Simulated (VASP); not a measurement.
**A VASP 6.6.1 single-point calculation on K₂S**

INCAR

```
ISIF = 2
EDIFF = 1E-7
SIGMA = 0.02
LCHARG = .FALSE.
GGA = PE
LWAVE = .FALSE.
IBRION = -1
PREC = Accurate
NBANDS = 14
LASPH = .TRUE.
NELM = 120
LREAL = .FALSE.
ENCUT = 400
ISMEAR = -1
NSW = 0
```

KPOINTS

```
KPOINTS created by Atomic Simulation Environment
0
Gamma
6 6 6
0 0 0
```

POSCAR

```
S  K
 1.0000000000000000
     0.0000000000000000    3.6657292831000001    3.7304555175999998
     3.6657292831000001    0.0000000000000000    3.7304555175999998
     3.6657292831000001    3.6657292831000001    0.0000000000000000
 S   K
   1   2
Cartesian
  0.0000000000000000  0.0000000000000000  0.0000000000000000
  1.8328646415500001  1.8328646415500001  1.8652277587999997
  5.4985939246500015  5.4985939246500015  5.5956832764000000
```

The recommended PBE PAW datasets give the neutral cell 24 valence electrons.

Command

```
mpirun -np 1 vasp_std
```

OSZICAR

```
N       E                     dE             d eps       ncg     rms          rms(c)
DAV:   1     0.143250307641E+03    0.14325E+03   -0.10057E+04   840   0.122E+03
DAV:   2     0.812542897097E-02   -0.14324E+03   -0.14200E+03  1008   0.336E+02
DAV:   3    -0.105889798310E+02   -0.10597E+02   -0.10511E+02  1578   0.765E+01
DAV:   4    -0.108396431076E+02   -0.25066E+00   -0.25064E+00  1140   0.107E+01
DAV:   5    -0.108496610741E+02   -0.10018E-01   -0.10018E-01  1410   0.147E+00    0.535E+00
DAV:   6    -0.946952839370E+01    0.13801E+01   -0.41432E+00   904   0.998E+00    0.480E+00
DAV:   7    -0.939293191970E+01    0.76596E-01   -0.12172E+00  1026   0.454E+00    0.381E+00
DAV:   8    -0.940725014373E+01   -0.14318E-01   -0.21920E-01   956   0.239E+00    0.565E-01
DAV:   9    -0.940423733119E+01    0.30128E-02   -0.63752E-02  1110   0.106E+00    0.432E-01
DAV:  10    -0.940953443050E+01   -0.52971E-02   -0.82396E-03   900   0.486E-01    0.192E-01
DAV:  11    -0.940979425806E+01   -0.25983E-03   -0.30532E-03  1008   0.231E-01    0.322E-02
DAV:  12    -0.941001092263E+01   -0.21666E-03   -0.80921E-04   912   0.121E-01    0.534E-02
DAV:  13    -0.941000038811E+01    0.10535E-04   -0.14749E-04  1236   0.458E-02    0.140E-02
DAV:  14    -0.941000114280E+01   -0.75469E-06   -0.18531E-06  1132   0.945E-03    0.374E-03
DAV:  15    -0.941000148406E+01   -0.34126E-06   -0.39715E-07   894   0.337E-03    0.820E-04
DAV:  16    -0.941000164164E+01   -0.15758E-06   -0.96816E-08   900   0.192E-03    0.180E-04
DAV:  17    -0.941000164520E+01   -0.35539E-08   -0.11043E-08   882   0.676E-04
   1 F= -.94100016E+01 E0= -.94100016E+01  d E =-.881348E-12
```

Standard output (part)

```
POSCAR found type information on POSCAR S K
 POSCAR found :  2 types and       3 ions
 LDA part: xc-table for (Slater+PW92), standard interpolation
 POSCAR, INCAR and KPOINTS ok, starting setup
 WAVECAR not read
 entering main loop
```

From OUTCAR

```
k-points           NKPTS =     30   k-points in BZ     NKDIM =     30   number of bands    NBANDS=     14

   NELECT =      24.0000    total number of electrons

   dimension x,y,z NGX =    36 NGY =   36 NGZ =   36
   dimension x,y,z NGXF=    72 NGYF=   72 NGZF=   72

  energy-cutoff  :      400.00
  volume of cell :      100.26
      direct lattice vectors                 reciprocal lattice vectors
     0.000000000  3.665729283  3.730455518    -0.136398507  0.136398507  0.134031889
     3.665729283  0.000000000  3.730455518     0.136398507 -0.136398507  0.134031889
     3.665729283  3.665729283  0.000000000     0.136398507  0.136398507 -0.134031889

 k-points in reciprocal lattice and weights: KPOINTS created by Atomic Simulation Env
   0.00000000  0.00000000  0.00000000       0.005
   0.16666667  0.00000000  0.00000000       0.037
   0.33333333 -0.00000000  0.00000000       0.037
   0.50000000  0.00000000  0.00000000       0.019
   0.16666667  0.16666667  0.00000000       0.009
   0.33333333  0.16666667  0.00000000       0.037
   0.50000000  0.16666667  0.00000000       0.037
  -0.33333333  0.16666667  0.00000000       0.037
   ...

 E-fermi :   0.2193

 k-point     1 :       0.0000    0.0000    0.0000
  band No.  band energies     occupation
      1     -29.5037      2.00000
      2     -29.4170      2.00000
      3     -13.1152      2.00000
      4     -13.1152      2.00000
      5     -13.0734      2.00000
      6     -12.8632      2.00000
      7     -12.8511      2.00000
      8     -12.8511      2.00000
      9      -9.9299      2.00000
     10      -0.5231      2.00000
     11      -0.5050      2.00000
     12      -0.5050      2.00000
     13       2.1062      0.00000
     14       5.1588      0.00000

 k-point     2 :       0.1667    0.0000    0.0000
  band No.  band energies     occupation
      1     -29.4976      2.00000
      2     -29.4225      2.00000
      3     -13.1057      2.00000
      4     -13.0996      2.00000
      5     -13.0638      2.00000
      6     -12.9006      2.00000
      7     -12.8760      2.00000
      8     -12.8709      2.00000
      9      -9.8742      2.00000
     10      -0.6850      2.00000
     11      -0.4852      2.00000
     12      -0.4700      2.00000
     13       2.6561      0.00000
     14       5.1711      0.00000

 k-point     3 :       0.3333   -0.0000    0.0000
  band No.  band energies     occupation
      1     -29.4812      2.00000
      2     -29.4379      2.00000
      3     -13.0922      2.00000
      4     -13.0556      2.00000
      5     -13.0342      2.00000
      6     -12.9782      2.00000
      7     -12.9233      2.00000
      8     -12.9226      2.00000
      9      -9.7698      2.00000
     10      -0.8786      2.00000
     11      -0.4217      2.00000
     12      -0.3994      2.00000
     13       3.6768      0.00000
     14       5.3392      0.00000

 k-point     4 :       0.5000    0.0000    0.0000
  band No.  band energies     occupation
      1     -29.4593      2.00000
      2     -29.4592      2.00000
      3     -13.0946      2.00000
      4     -13.0100      2.00000
      5     -12.9965      2.00000
      6     -12.9866      2.00000
      7     -12.9846      2.00000
      8     -12.9762      2.00000
      9      -9.7210      2.00000
     10      -0.9293      2.00000
     11      -0.3897      2.00000
     12      -0.3637      2.00000
     13       4.4365      0.00000
     14       4.7684      0.00000

 ...

  Total        0.5601937      0.5601937      0.2976053      0.0000000     -0.0000000     -0.0000000
  in kB        8.9523310      8.9523310      4.7559640      0.0000000     -0.0000000     -0.0000000
  external PRESSURE =       7.5535420 kB  Pullay stress =       0.0000000 kB

 POSITION                                       TOTAL-FORCE (eV/Angst)
 -----------------------------------------------------------------------------------
      0.00000      0.00000      0.00000         0.000000     -0.000000     -0.000000
      1.83286      1.83286      1.86523        -0.000000     -0.000000     -0.000000
      5.49859      5.49859      5.59568         0.000000      0.000000      0.000000
 -----------------------------------------------------------------------------------
    total drift:                                0.000000      0.000000      0.000000

  FREE ENERGIE OF THE ION-ELECTRON SYSTEM (eV)
  ---------------------------------------------------
  free  energy   TOTEN  =        -9.4100016452 eV

  energy  without entropy=       -9.4100016452  energy(sigma->0) =       -9.41000165
```

It converged. Results: gap between bands v and c on the k mesh 2.40 eV; least direct gap on the k mesh 2.61 eV; pressure 0.8 GPa. Band v is the last that the valence electrons fill when counted band by band, and c is the next.

On sound settings PBE gives a gap of 2.40 eV on its mesh and a pressure of 0.7 GPa for the intended cell.

The run took about 33 s on one core of a shared host (Intel Xeon Platinum 8488C) and held 0.2 GiB at most.
